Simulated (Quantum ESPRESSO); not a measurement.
CuO:

```
CELL_PARAMETERS angstrom
2.83633 0.00000 0.00000
-1.41816 2.45633 0.00000
0.00000 0.00000 2.76811
ATOMIC_POSITIONS crystal
Cu 0.00000 0.00000 0.00000
O 0.66667 0.33333 0.50000
```

Measurements of this composition are mostly on another form, of space group No. 15.

Base run:

| Quantity | Value |
| --- | --- |
| Program | Quantum ESPRESSO 7.5 |
| Functional | LDA |
| Potentials or basis | SSSP 1.3 efficiency PBE |
| Cutoff | 748 eV |
| Density cutoff | 5987 eV |
| k mesh | 11 × 11 × 10 |
| Occupations | fermi-dirac, width 0.05 eV |
| Spin | no spin polarisation |
| Hubbard terms | Cu d U = 4 eV |

Its results: band gap on the k mesh none (metal or under the smearing width); pressure -13.2 GPa.

Question: After a change of settings the same cell gave: band gap on the k mesh none (metal or under the smearing width); pressure -8.9 GPa. Which change was it?
A. hubbard terms from Cu d U = 4 eV to Cu d U = 8 eV
B. hubbard terms from Cu d U = 4 eV to none
C. hubbard terms from Cu d U = 4 eV to Cu d U = 5 eV

Answer: A.

Caveats: the potentials were made for another functional, which shifts forces and pressure; an odd number of electrons without spin polarisation forces a metal; a magnetic or distorted state may lie lower; the run has no spin polarisation; U without spin polarisation on a metal has little footing.

Timing: 8 timed runs behind this (inputs of 2 atoms) took 49 to 65 s of wall time each (median 63 s), on one thread of Intel Xeon Platinum 8259CL (Skylake/Cascade Lake). The hosts were shared, so the times are rough.
